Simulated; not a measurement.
## RbSbO₂: reading a single point

```
CELL_PARAMETERS angstrom
3.96004 4.77631 0.00000
3.96004 -4.77631 0.00000
2.88046 0.00000 -4.62765
ATOMIC_POSITIONS crystal
Rb 0.64782 0.35218 0.75000
Rb 0.35218 0.64782 0.25000
Sb 0.08025 0.91975 0.75000
Sb 0.91975 0.08025 0.25000
O 0.78680 0.87420 0.70150
O 0.12580 0.21320 0.79850
O 0.21320 0.12580 0.29850
O 0.87420 0.78680 0.20150
```

Method: r2SCAN, no spin polarisation; PAW, plane waves to 500 eV, 5×5×6 Γ-centred mesh, fermi-dirac occupations (width 0.1 eV), atoms fixed.

- Electronic structure: The gap is 2.71 eV, indirect (the least direct gap found is 2.77 eV).
- Formation energy: -1.60 eV an atom against the elements' usual phases (free molecules for gases, crystals otherwise, with no correction for O₂ or N₂), so it is bound against them; other compounds may still compete. Relaxing would lower it.
- Band edges: Within 0.7 eV of the edges, the states project mainly on O p (50 %), Sb p (27 %) and Sb s (16 %) below the gap and on Sb p (52 %) above it.
- Forces: The largest is on Sb3 (and as large on other atoms): 2.29 eV/Å, components (0.00, 2.29, 0.00). It makes 128° with the line to a nearest neighbour, O5 at 1.91 Å.

Origin: a known structure type with other elements, at an estimated volume, so it need not be a known compound. Caveats: no spin-orbit coupling, which can shift this gap by tenths of an eV; atoms or cell far from equilibrium.

Cost: the run behind this (8 atoms in its input) took 2.9 min of wall time on one thread (processor not recorded). The program was a development build.
